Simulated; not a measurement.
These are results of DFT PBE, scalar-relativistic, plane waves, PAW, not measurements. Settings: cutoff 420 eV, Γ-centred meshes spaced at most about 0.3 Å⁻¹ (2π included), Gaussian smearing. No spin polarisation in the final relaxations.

Temperature and zero-point effects are left out.

Two forms of Sc₃AlN₄ were relaxed alike.

A.

```
Sc Al N
1.0
     3.36684    0.00000    0.00000
     0.00000    3.36684    0.00000
     0.00000    0.00000    9.56424
Sc Al N
3 1 4
Direct
  0.00000 0.00000 0.73652
  0.50000 0.50000 0.00000
  0.00000 0.00000 0.26348
  0.50000 0.50000 0.50000
  0.50000 0.00000 0.86797
  0.00000 0.50000 0.13203
  0.50000 0.00000 0.39449
  0.00000 0.50000 0.60551
```

B.

```
Sc Al N
1.0
    -2.22406    2.22406    4.38297
     2.22406   -2.22406    4.38297
     2.22406    2.22406   -4.38297
Sc Al N
3 1 4
Direct
  0.75000 0.25000 0.50000
  0.25000 0.75000 0.50000
  0.50000 0.50000 0.00000
  0.00000 0.00000 0.00000
  0.50000 0.00000 0.50000
  0.00000 0.50000 0.50000
  0.23961 0.23961 0.00000
  0.76039 0.76039 0.00000
```

Task: Which is lower in energy, and by how much?

Result: B is lower, by 142 meV/atom. A has Sc and Al ordered on zinc blende sites, space group P-4m2 (No. 115), 13.6 Å³/atom and a gap of 2.01 eV on its mesh; B has Sc and Al ordered on rock salt sites, space group I4/mmm (No. 139), 10.8 Å³/atom and a gap of 0.40 eV. Counting N atoms around Al and Sc (those within 1.25 times the shortest such distance or 1.15 times the sum of covalent radii), A has Sc 4, Al 4 and B has Sc 6, Al 6. The denser one is the lower, and pressure would at first widen the difference. Both come from invented guesses. A third cell relaxed alike, in Cmmm, lies 18 meV/atom below the lower of the two.

Kohn–Sham gaps at this level usually fall short of measured ones. Cells relaxed within their symmetry can be saddle points.

Timing: 3 of the runs behind this (PBE cell relaxation; inputs of 8 atoms) took 42 s to 1.8 min of wall time each, on one thread of Intel Xeon at 2.7 GHz. Launch command: `dft run input.yaml --threads 1 --pin off --max-ram 2560MiB --backend cpu --events-out ev --progress --plain --runs-dir out`. The hosts were shared with other jobs. The program was a development build.
